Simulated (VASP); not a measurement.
A run of VASP 6.6.1:

INCAR

```
PREC     = Accurate       # precision mode
ENCUT    = 520            # plane-wave cutoff, eV
EDIFF    = 1E-7           # SCF threshold, eV
ISMEAR   = 0              # smearing method
SIGMA    = 0.1            # smearing width, eV
LREAL    = F              # projectors in reciprocal space
LASPH    = T              # aspherical terms in the spheres
NELM     = 100            # most SCF steps
ALGO     = Normal         # electronic algorithm
ISIF     = 2              # what is computed and relaxed
LWAVE    = F              # write WAVECAR
LCHARG   = F              # write CHGCAR
LDIPOL   = T            
IDIPOL   = 3            
DIPOL    = 0.5 0.5 0.500
GGA      = PE             # functional
IVDW     = 12             # dispersion correction
NBANDS   = 18             # bands
```

Contents of KPOINTS:

```
Automatic mesh
0
Gamma
  6 6 1
```

File POSCAR:

```
HfS2
1.0
    3.5981180000      0.0000000000      0.0000000000
   -1.7990590000      3.1160615938      0.0000000000
    0.0000000000      0.0000000000     32.0000000000
Hf S
1 2
Direct
    0.0000000000      0.0000000000      0.5000000000
    0.3333333333      0.6666666667      0.5527811186
    0.3333333333      0.6666666667      0.4472188814
```

Potentials or basis: VASP PAW PBE potentials, release 64 (Hf_pv, S).

Launch:

```console
$ cat potpaw_PBE.64/Hf_pv/POTCAR potpaw_PBE.64/S/POTCAR > POTCAR
$ mpirun -np 1 vasp_std > vasp.out
```

Hardware: 1 thread of Intel(R) Xeon(R) Platinum 8488C (Sapphire Rapids) (shared host).

Problem. Estimate the wall time of this run.

Solution. It took 86 s on 1 thread of Intel(R) Xeon(R) Platinum 8488C (Sapphire Rapids) (shared host), peak memory 0.46 GiB. Counts: scf iterations 26, k points 7.
